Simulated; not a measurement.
Computed with an electronic-structure code (plane waves, PAW, 420 eV cutoff): PBE, scalar-relativistic, no spin polarisation, Γ-centred 10×10×6 mesh, 0.05 eV Gaussian smearing; PAW files: the program's generated set soft_2.

The calculation on XSe, where X is one element, gave:

```json
{
 "Space group": "P6_3/mmc (No. 194)",
 "Conventional cell": "a = 4.439 Å, b = 4.439 Å, c = 7.073 Å, α = 90.00°, β = 90.00°, γ = 120.00°",
 "Volume": "30.18 Å³/atom",
 "Band gap": "zero (metallic)",
 "Density of states at the Fermi level": "0.41 states/(eV·atom)",
 "Bader charges": "X 0.70; Se -0.70 e",
 "Formation energy from the elements (0 K, uncorrected)": "-0.13 eV/atom",
 "Bulk modulus (Birch–Murnaghan)": "47 GPa"
}
```

Sites: X on 2a, Se on 2c.

**Question.** Which element is X?
A. Pb
B. Tl
C. At
D. Bi

**Answer.** D. X is Bi, so the compound is BiSe.

This is a trial structure; measured cells of the compound in the Crystallography Open Database are in space group Fm-3m (rock salt).

The equation of state has an unusual shape (B0′ outside 2.8 to 7.5), so B0 is less sure. These numbers lack spin–orbit coupling.

Wall times with 4 atoms in the input, where recorded: PBE fixed-volume relaxation (7 runs), 14 to 30 s each; PBE single point, 40 s. They ran on 2 threads of Arm Neoverse V2. This isn't a like-for-like benchmark. The hosts were shared, and the program was a development build.
